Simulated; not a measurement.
## Competing defect configurations in 4H-SiC, charge −1

Calculated with an electronic-structure code (density functional theory, PAW, plane waves); no spin–orbit coupling unless a column names it. Supercell Si127C128B, charge −1, a = 12.312 Å, b = 10.663 Å, c = 20.152 Å, α = 90.00°, β = 90.00°, γ = 90.00°, the single k point (¼, ¼, ¼) without its symmetry partners. All starts hold the same atoms, so total energies compare directly. Each was relaxed with PBEsol in a fixed cell; other functionals are single points on PBEsol atoms.

Starts (places in fractions of the cell):
- start 1: B started on a Si site at (0.500, 0.500, 0.500) (k site)
- start 2: B started on a Si site at (0.375, 0.417, 0.625) (h site)

**Question.** Which start is likely to end lowest, and by about how much?

**Answer.** PBEsol: start 2, by 0.03 eV over the next; HSE06: start 2, by 0.04 eV over the next.

| start | PBEsol energy above the lowest (eV) | HSE06 energy above the lowest (eV) | moment (μB; PBEsol, HSE06) | nearest atoms at the end (Å) |
| --- | --- | --- | --- | --- |
| start 1 | 0.03 | 0.04 | 0 (no spin) | C 1.75, C 1.75, C 1.75, C 1.75 |
| start 2 | 0.00 | 0.00 | 0 (no spin) | C 1.75, C 1.75, C 1.75, C 1.77 |

The functionals agree on the lowest. The two lowest structures lie within 0.04 eV by HSE06, inside the errors of such a cell.

Nearest atoms count from the first placed atom, else from the first vacant site. Each end is a point of small forces, not tested as a minimum, and a lower structure may exist that no start reached.

Wall time of the runs with 256 atoms in the input: PBEsol relaxation (2 runs), 12 to 23 s each; HSE06 single point (2 runs), 3 to 4 min each. They ran on one NVIDIA GB200 or GB300 GPU, with 8 threads of Arm Neoverse V2. This isn't a like-for-like benchmark. The hosts were shared, so the times are rough. The program was a development build.
